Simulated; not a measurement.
Relaxing SrBr2 in the fluorite type

First guess:

```xyz
3
Lattice="0.0000 3.5247 3.5247 3.5247 0.0000 3.5247 3.5247 3.5247 0.0000" Properties=species:S:1:pos:R:3 pbc="T T T"
Sr    0.0000    0.0000    0.0000
Br    1.7623    1.7623    1.7623
Br    5.2870    5.2870    5.2870
```

Theory: DFT, PBE, PAW with the program's default frozen-core files, scalar-relativistic.

Cell and atoms relax within the symmetry of the start on a 8×8×8 k mesh with 0.05 eV Fermi–Dirac smearing.

The start is built from a prototype, known or not as a phase of this compound; the cutoff is 420 eV.

Problem. What is the pressure of the first guess?

Solution. 6.73 GPa.

Problem. What does it relax to?

Solution. a = 7.452 Å, b = 7.452 Å, c = 7.452 Å, α = 90.00°, β = 90.00°, γ = 90.00° (conventional cell), 34.48 Å³ per atom:
Space group Fm-3m (No. 225). a = 7.452 Å, b = 7.452 Å, c = 7.452 Å, α = 90.00°, β = 90.00°, γ = 90.00°
| atom | site | symmetry | x | y | z |
| --- | --- | --- | --- | --- | --- |
| Sr | 4a | m-3m | 0.0000 | 0.0000 | 0.0000 |
| Br | 8c | -43m | 0.2500 | 0.7500 | 0.7500 |

Problem. How much energy does the relaxation release?

Solution. 96 meV/atom.

Timing: the run behind this (3 atoms in its input) took 5.1 s of wall time on one thread (processor not recorded). The program was a development build.
